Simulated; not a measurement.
Computed with DFT PBE, scalar-relativistic, plane waves, PAW. All cells share a 420 eV cutoff and Γ-centred k meshes spaced at most about 0.3 Å⁻¹ (about 0.25 or finer for metals, 2π included). No spin polarisation.

The zero of energy is the elements' standard structures at the same level (N₂ as a molecule); no fitted shifts are applied.

All energies are static (0 K, no zero-point motion). The comparison covers the computed candidates alone.

A search for Mg3GeN gave 6 distinct relaxed structures. Coordination counts Ge or N atoms around Mg (for each partner element, those within 1.25 times its shortest distance or 1.15 times the sum of covalent radii, where it is the nearest in units of that sum or under 1.3; a plus sign parts groups by distance over the sum of covalent radii; a slash parts the counts of unlike sites). Cells relaxed within their symmetry can be saddle points.

Question: Which structure of Mg3GeN came out lowest?

Answer: The one with the antiperovskite type, space group Pm-3m (No. 221), reached from: K3IO type (Pm-3m). It has a = 4.276 Å, 15.6 Å³/atom, no gap on the mesh. Mg is surrounded by 2 N at 2.14 Å, 4 Ge at 3.02 Å and 8 Mg at 3.02 Å; Ge is surrounded by 12 Mg at 3.02 Å; N is surrounded by 6 Mg at 2.14 Å. Its energy over the elements is −0.42 eV/atom. Whether it is stable depends on the other phases of the system, which aren't compared here. An observed structure of this formula, if there is one, may be missing.

```cif
data_structure
_symmetry_space_group_name_H-M 'Pm-3m'
_symmetry_Int_Tables_number 221
_cell_length_a 4.2764
_cell_length_b 4.2764
_cell_length_c 4.2764
_cell_angle_alpha 90.000
_cell_angle_beta 90.000
_cell_angle_gamma 90.000
_cell_volume 78.21
loop_
_atom_site_label
_atom_site_type_symbol
_atom_site_symmetry_multiplicity
_atom_site_Wyckoff_symbol
_atom_site_fract_x
_atom_site_fract_y
_atom_site_fract_z
_atom_site_occupancy
Mg1 Mg 3 d 0.50000 0.00000 0.00000 1
Ge1 Ge 1 b 0.50000 0.50000 0.50000 1
N1 N 1 a 0.00000 0.00000 0.00000 1
```

Question: How much higher is the P-6m2 structure with 18.1 Å³/atom and coordination Mg 3/3+3 (reached from: GaNi3As type (P-6m2))?

Answer: 0.92 eV/atom. It has no gap on its mesh.

Question: How much higher is the P6/mmm structure with 22.9 Å³/atom and coordination Mg 2 (reached from: random cell)?

Answer: 1.05 eV/atom. It has no gap on its mesh.

Some structure types and database cells were kept out of the candidates from the start, so a known form may be missing.
